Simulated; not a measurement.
Space group P-3m1 (No. 164). a = 4.143 Å, b = 4.143 Å, c = 5.040 Å, α = 90.00°, β = 90.00°, γ = 120.00°
| atom | site | symmetry | x | y | z |
| --- | --- | --- | --- | --- | --- |
| Al | 1a | -3m. | 0.0000 | 0.0000 | 0.0000 |
| Al | 2d | 3m. | 0.3333 | 0.6667 | 0.6487 |
| Cu | 2d | 3m. | 0.3333 | 0.6667 | 0.1597 |

Equation of state of this Al3Cu2 structure (not necessarily the ground state), with shape and atoms relaxed at each volume where symmetry leaves them free. It has no gap at any of these volumes. Level of theory: DFT PBE, scalar-relativistic, plane waves, PAW.

Plane waves to 420 eV, a k mesh through Γ of 12×12×8 on the computed 5-atom cell and Gaussian smearing (0.10 eV); no spin polarisation.

```csv
V (Å³/atom),E − E(largest V) (meV/atom),P (GPa)
13.186,48.17,17.64
13.635,6.80,12.03
14.085,-20.07,7.30
14.534,-34.74,3.32
14.984,-39.15,0.00
15.433,-35.05,-2.77
15.883,-23.91,-5.09
16.482,0.00,-7.61
```

Fit a third-order Birch–Murnaghan equation, E = E0 + (9V0B0/16)·[(x − 1)³B0' + (x − 1)²(6 − 4x)] with x = (V0/V)^(2/3), to E(V).

V0 = 14.98 Å³/atom, B0 = 101 GPa, B0' = 5.0.

The cell was found from a structure generator's guess, not taken from experiment.

One of the runs behind this, the PBE cell relaxation (5 atoms in its input), needed 71 s (wall time) on one thread of Arm Neoverse V2, with a peak memory of 0.5 GiB. The command was `dft run input.yaml --threads 1 --pin off --max-ram 2560MiB --backend cpu --events-out ev --progress --plain --runs-dir out`. The host was shared, so the time is rough. The program was a development build.
